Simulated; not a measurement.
## ScCuSbO: input and output

Input file of the program:

```yaml
crystal:
  lattice:
    - [3.89777, -0.009584, 0.028896]
    - [-0.009584, 3.996226, -0.031806]
    - [0.062714, -0.069028, 8.364175]
  atoms:
    - { symbol: Sc, position: [0.279839, 0.254785, 0.657073] }
    - { symbol: Sc, position: [0.737889, 0.713327, 0.302992] }
    - { symbol: Cu, position: [0.72383, 0.229596, 0.999196] }
    - { symbol: Cu, position: [0.259915, 0.758618, 0.995188] }
    - { symbol: Sb, position: [0.250696, 0.23507, 0.207522] }
    - { symbol: Sb, position: [0.739559, 0.757846, 0.813273] }
    - { symbol: O, position: [0.747477, 0.256413, 0.49248] }
    - { symbol: O, position: [0.228977, 0.733732, 0.489295] }
kpoints:
  mp_grid: { grid: [5, 5, 2], shift: [0.5, 0.0, 0.0] }
magnetization:
  spin_polarized: true
scf:
  occupations: { method: fermi_dirac }
  lower_state_search: "off"
  max_iter: 200
hamiltonian:
  pseudopotentials: { kind: paw }
  xc: r2scan
basis:
  ecutwfc: 500
  fft_grid_basis: typed
output:
  forces: true
  stress: true
  eigenvalues: true
  bader: true
  populations: true
  elf: true
  write_potential: true
  volumetric_format: npy
  dos:
    e_range: [-12, 8]
    de: 0.05
    projected: { site_lists: { Cu: [Cu], O: [O], Sb: [Sb], Sc: [Sc] } }
checkpoint:
  read: saved_state
```

The saved state is an earlier solution for the same cell, perhaps on another mesh. The state carries no moments; the state need not be the lowest.

Output (shortened):

```
Pseudopotentials: kind: paw
Pseudopotential: Sc, paw, valence charge 11, recommended cutoff 500 eV (meta_gga), Sc.paw
Pseudopotential: Cu, paw, valence charge 19, recommended cutoff 500 eV (meta_gga), Cu.paw
Pseudopotential: Sb, paw, valence charge 15, recommended cutoff 500 eV (meta_gga), Sb.paw
Pseudopotential: O, paw, valence charge 6, recommended cutoff 500 eV (meta_gga), O.paw
Functional definition: r2SCAN
  exchange = r2scan_x(k0 = k0, k1 = k1, a1 = a1)
  correlation = r2scan_c
Crystal: 8 atoms, lattice volume = 130.267 Å³
Basis set: ecut = 500 eV, 3291 PW (Γ), exchange–correlation on 120×120×256 points (64 copies of the dense FFT grid, shifted against one another)
Bands: 62, of which v1, the nominal top of the filled ones, is band 51 counted from 1 (50 counted from 0)
Symmetry: 1 space group operations
Space group: P1 (ITA 1), of the structure as read, at distance tolerance 5.1e-5 Å
k-points: 26 of 50 (time reversal used)
Initial density: read from a saved state, or passed on in memory by an earlier SCF of this step, an earlier step, the calling program or the single point that the run made first
Functional: x = r2scan, c = r2scan; τ floored in thin density (d = 2e-4 eV/Å³)
SCF iter   1: F=-31682.1936 eV  Δρ=2.72e-3  dr2=1.75e-2  dr2_τ=3.09e-3  dr2_m=0.00e0  M=0.000 μB ∫|m|=0.000 μB
SCF iter   2: F=-31682.2066 eV  Δρ=1.85e-3  dr2=5.37e-3  dr2_τ=5.77e-4  dr2_m=0.00e0  M=0.000 μB ∫|m|=0.000 μB
SCF iter   3: F=-31682.2089 eV  Δρ=8.43e-4  dr2=2.56e-3  dr2_τ=1.15e-4  dr2_m=0.00e0  M=0.000 μB ∫|m|=0.000 μB
SCF iter   4: F=-31682.2106 eV  Δρ=2.69e-4  dr2=5.58e-4  dr2_τ=4.12e-6  dr2_m=0.00e0  M=0.000 μB ∫|m|=0.000 μB
SCF iter   5: F=-31682.2108 eV  Δρ=2.00e-4  dr2=3.07e-4  dr2_τ=5.21e-6  dr2_m=0.00e0  M=0.000 μB ∫|m|=0.000 μB
SCF iter   6: F=-31682.2110 eV  Δρ=8.31e-5  dr2=2.95e-5  dr2_τ=3.20e-7  dr2_m=0.00e0  M=0.000 μB ∫|m|=0.000 μB
SCF iter   7: F=-31682.2110 eV  Δρ=8.54e-5  dr2=2.89e-5  dr2_τ=1.10e-7  dr2_m=0.00e0  M=0.000 μB ∫|m|=0.000 μB
SCF iter   8: F=-31682.2110 eV  Δρ=3.97e-5  dr2=9.03e-6  dr2_τ=3.38e-8  dr2_m=0.00e0  M=0.000 μB ∫|m|=0.000 μB
SCF iter   9: F=-31682.2110 eV  Δρ=1.19e-5  dr2=8.26e-7  dr2_τ=2.21e-8  dr2_m=0.00e0  M=0.000 μB ∫|m|=0.000 μB
SCF iter  10: F=-31682.2110 eV  Δρ=5.81e-6  dr2=1.87e-7  dr2_τ=3.83e-9  dr2_m=0.00e0  M=0.000 μB ∫|m|=0.000 μB
SCF iter  11: F=-31682.2110 eV  Δρ=5.63e-6  dr2=1.79e-7  dr2_τ=1.74e-9  dr2_m=0.00e0  M=0.000 μB ∫|m|=0.000 μB
SCF iter  12: F=-31682.2110 eV  Δρ=4.46e-6  dr2=1.13e-7  dr2_τ=2.37e-9  dr2_m=0.00e0  M=0.000 μB ∫|m|=0.000 μB
SCF iter  13: F=-31682.2110 eV  Δρ=1.33e-6  dr2=8.15e-9  dr2_τ=3.79e-11  dr2_m=0.00e0  M=0.000 μB ∫|m|=0.000 μB
Magnetization: 0.0000 μB (51.0000 up, 51.0000 down)
Absolute magnetization: 0.0000 μB (∫|ρ↑−ρ↓|)
Spin contamination: 0.0000 ħ² per cell (⟨S²⟩ above its minimum at these occupations)
Per-site moments (μB) at R_I (Å): [(0.0, 0.9355), (0.0, 1.0057), (0.0, 1.0002), (0.0, 0.9871), (0.0, 1.0388), (0.0, 0.9871), (0.0, 0.9355), (0.0, 0.9910)]
Free energy (F): -31682.2110 eV
Harris-Foulkes:  -31682.2110 eV  (|F-HF|=4.28e-9)
Internal energy: -31682.1043 eV  (E = F + TS)
E sigma→0 (E₀):  -31682.1577 eV
Entropy (-TS):   -0.1068 eV (-13.346 meV/atom)
Fermi energy:    11.8415 eV
--- Forces (eV/Å), atoms counted from 1 ---
  atom   1  Sc    -0.1184     0.1521    -5.1243
  atom   2  Sc     0.3007     0.3913     5.0298
  atom   3  Cu     0.5532     0.8770     0.3450
  atom   4  Cu    -0.9278    -0.4367     0.8894
  atom   5  Sb    -0.7373    -0.2475    -0.3565
  atom   6  Sb     1.1707    -0.8134    -1.3372
  atom   7  O     -0.6737    -0.0341     0.4157
  atom   8  O      0.4327     0.1114     0.1382
--- Stress (GPa, compression-positive) ---
        0.1560       0.6825      -1.9035
        0.6825      -1.2831       3.5485
       -1.9035       3.5485     -12.3769
  P = ⅓ Tr σ = -4.5013 GPa (-45.013 kbar)
--- Löwdin populations: 8 sites ---
  site symbol       q [e]    m [muB]
     0     Sc      9.9551     0.0000
     1     Sc     10.0983     0.0000
     2     Cu     18.4746     0.0000
     3     Cu     18.4773     0.0000
     4     Sb     15.3222     0.0000
     5     Sb     15.5190     0.0000
     6      O      6.7612     0.0000
     7      O      6.7718     0.0000
  spilling = 0.0061 (of n_electrons = 102.0000)
--- Bader charges: 8 sites ---
  site symbol  charge [e]  shift [e]    m [muB]
     0     Sc      1.8959     0.0001     0.0000
     1     Sc      1.8058     0.0000     0.0000
     2     Cu     -0.1208     0.0034     0.0000
     3     Cu     -0.1272     0.0032     0.0000
     4     Sb     -0.4947     0.0029     0.0000
     5     Sb     -0.4991     0.0035     0.0000
     6      O     -1.2286     0.0001     0.0000
     7      O     -1.2314     0.0002     0.0000
```

Absolute energies hang on the potentials; compare differences alone.

Origin: a cell with some sites substituted, so it need not be a known compound. Caveats: the input typed no starting moments; the k mesh is coarse if the cell is a metal; atoms or cell far from equilibrium.

Timing: the run behind this (8 atoms in its input) took 2 min of wall time on one thread (processor not recorded). The program was a development build.
